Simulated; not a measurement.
The elements of this relaxed trial crystal are hidden behind letters.

```
lattice vectors (Å)
   2.9409    1.6979    3.6220
  -2.9409    1.6979    3.6220
   0.0000   -3.3958    3.6220
fractional positions
X 0.8432 0.1568 0.5000
X 0.5000 0.8432 0.1568
X 0.1568 0.5000 0.8432
Z 0.6755 0.3245 0.0000
Z 0.0000 0.6755 0.3245
Z 0.3245 0.0000 0.6755
Q 0.5000 0.5000 0.5000
```

Computed with DFT PBE, scalar-relativistic, plane waves, PAW. Settings of the last relaxation (7-atom cell): 420 eV, 6×6×6 k points, Gaussian smearing of 0.10 eV, no spin polarisation.

* Space group: R32 (No. 155)
* Conventional cell: a = 5.882 Å, c = 10.866 Å
* Volume per atom: 15.50 Å³
* Density: 9.81 g/cm³
* Energy over the elements: −0.16 eV/atom
* Gap on the 6×6×6 mesh of the 7-atom cell: 0 eV (a metal)

Energies are uncorrected and count from the elements' standard states at the same level.

Problem. X is a d-block element of period 6, Z is a p-block element of period 3 and Q is a p-block element of period 2. Which elements are they?

Solution. X = Ta, Z = Si, Q = N, so the formula is Ta3Si3N. Density times volume gives a mean mass of 9.81 × 15.50/1.6605 = 91.6 u per atom, and this set has 91.6 u. Ta has 1 N at 2.02 Å and 6 Si at 2.61–2.73 Å; around Si lie 6 Ta at 2.61–2.73 Å and 2 N at 2.69 Å; N has 3 Ta at 2.02 Å and 6 Si at 2.69 Å. Other sets within the hints have nearly the same mass, so mass alone doesn't settle it; this one was computed.

These runs have no spin–orbit coupling, which can matter for Ta. Symmetry constrained the relaxation, so the result can be a saddle point. Another cell of the same search, in R3m, lies 215 meV/atom lower, so this cell isn't the stable form at this level.

Wall-clock times with 7 atoms in the input, where recorded: PBE single point (2 runs), 38 to 39 s each; PBE cell relaxation (3 runs), 35 to 60 s each. They ran on one thread of Intel Xeon Platinum 8259CL (Skylake/Cascade Lake). Launch command: `dft run input.yaml --threads 1 --pin off --max-ram 2560MiB --backend cpu --events-out ev --progress --plain --runs-dir out`. The times give a sense of scale, and aren't a controlled comparison. The hosts were shared, and the program was a development build.
